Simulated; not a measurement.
Polymorphs of Hf7Cl

These are results of DFT PBE, scalar-relativistic, plane waves, PAW, not measurements. Settings: cutoff 420 eV, Γ-centred meshes spaced at most about 0.3 Å⁻¹, and about 0.25 Å⁻¹ or finer for metals (2π included), Gaussian smearing. No spin polarisation.

Formation energies are uncorrected and refer to the elements' standard structures at the same level (Cl₂ as a molecule).

These are static total energies at zero pressure. The comparison covers the computed candidates alone. These runs have no spin–orbit coupling, which can matter for Hf. A magnetic state wasn't ruled out in cells without spin, among them P-6m2, P-3m1, P4/mmm.

Invented guesses were relaxed alike, and ends that match in structure were merged. ΔE counts from the first row. Coordination counts Hf atoms around Cl (those within 1.25 times the shortest such distance or 1.15 times the sum of covalent radii, 1.27 where that leaves under three). The ends were matched against large subsets of the Crystallography Open Database and the Materials Project, so a missing match doesn't prove that a structure is unreported.

```csv
#,reached from,type and space group,atoms,Å³/atom,coordination,ΔE (meV/atom),gap on mesh (eV),in databases
1,a cell proposed by chemical analogy,P-6m2 (No. 187),8,21.6,Cl 6,0,0.00,no match
2,a cell proposed by chemical analogy,P-3m1 (No. 164),8,21.9,Cl 6,30,0.00,no match
3,random cell,P4/mmm (No. 123),8,22.2,Cl 12,273,0.00,no match
```

The lowest: Space group P-6m2 (No. 187), hexagonal, a = 3.216 Å, c = 19.304 Å. Hf on a site of symmetry 3m has 3 Cl at 2.80 Å and 9 Hf at 3.09–3.22 Å; Hf on a second site of symmetry 3m is surrounded by 12 Hf at 3.13–3.22 Å; around Hf on a site of symmetry -6m2 lie 12 Hf at 3.13–3.22 Å; Hf on a third site of symmetry 3m has 12 Hf at 3.09–3.22 Å; around Cl lie 6 Hf at 2.80 Å and 6 Cl at 3.22 Å. Its energy over the elements is −0.16 eV/atom. Whether it is stable depends on the other phases of the system, which aren't compared here. An observed structure of this formula, if there is one, may be missing.

```
CELL_PARAMETERS angstrom
3.21610 0.00000 0.00000
-1.60805 2.78522 0.00000
0.00000 0.00000 19.30391
ATOMIC_POSITIONS crystal
Hf 0.33333 0.66667 0.89138
Hf 0.33333 0.66667 0.10862
Hf 0.33333 0.66667 0.63052
Hf 0.00000 0.00000 0.50000
Hf 0.00000 0.00000 0.23653
Hf 0.33333 0.66667 0.36948
Hf 0.00000 0.00000 0.76347
Cl 0.00000 0.00000 0.00000
```

The second: Space group P-3m1 (No. 164), trigonal, a = 3.214 Å, c = 19.543 Å. Hf on a site of symmetry 3m has 3 Cl at 2.89 Å and 9 Hf at 3.06–3.21 Å; Hf on a second site of symmetry 3m is surrounded by 12 Hf at 3.06–3.21 Å; around Hf on a third site of symmetry 3m lie 12 Hf at 3.13–3.21 Å; around Cl lie 6 Hf at 2.89 Å and 6 Cl at 3.21 Å; 1 more site not described. Counting Hf atoms around Cl, the first and the second both have Cl 6. Cells relaxed within their symmetry can be saddle points.

```cif
data_structure
_symmetry_space_group_name_H-M 'P 1'
_symmetry_Int_Tables_number 1
_cell_length_a 3.2144
_cell_length_b 3.2144
_cell_length_c 19.5426
_cell_angle_alpha 90.000
_cell_angle_beta 90.000
_cell_angle_gamma 120.000
_cell_volume 174.87
loop_
_atom_site_label
_atom_site_type_symbol
_atom_site_fract_x
_atom_site_fract_y
_atom_site_fract_z
_atom_site_occupancy
Hf1 Hf 0.33333 0.66667 0.11348 1
Hf2 Hf 0.66667 0.33333 0.88652 1
Hf3 Hf 0.00000 0.00000 0.23778 1
Hf4 Hf 0.33333 0.66667 0.37085 1
Hf5 Hf 0.00000 0.00000 0.76221 1
Hf6 Hf 0.66667 0.33333 0.62915 1
Hf7 Hf 0.00000 0.00000 0.50000 1
Cl1 Cl 0.00000 0.00000 0.00000 1
```

Some candidate types were left out of the draw beforehand, so a known form may be missing.
